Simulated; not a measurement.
Structure optimisation: mercury, hcp

Level of theory: DFT, PBE, plane waves (420 eV) with PAW, scalar-relativistic.

k-point mesh 11×11×6, Fermi-Dirac smearing 0.1 eV, no spin polarisation. Cell and atoms relax.

Starting structure:

```
Hg
1.0
     3.19548    0.00000    0.00000
    -1.59774    2.76737    0.00000
     0.00000    0.00000    5.21822
Hg
2
Direct
  0.33333 0.66667 0.25000
  0.66667 0.33333 0.75000
```

Q: What cell does the relaxation end in?

A: P6_3/mmc with a = 3.581 Å, c = 5.622 Å (c/a = 1.570); 31.22 Å³ per atom against 23.07 at the start (35.3 %).

Q: How much energy does the relaxation gain?

A: 96.1 meV per atom.

The PBE relaxation behind this (2 atoms in its input) took 49 s of wall time on one thread (processor not recorded). The program was a development build.
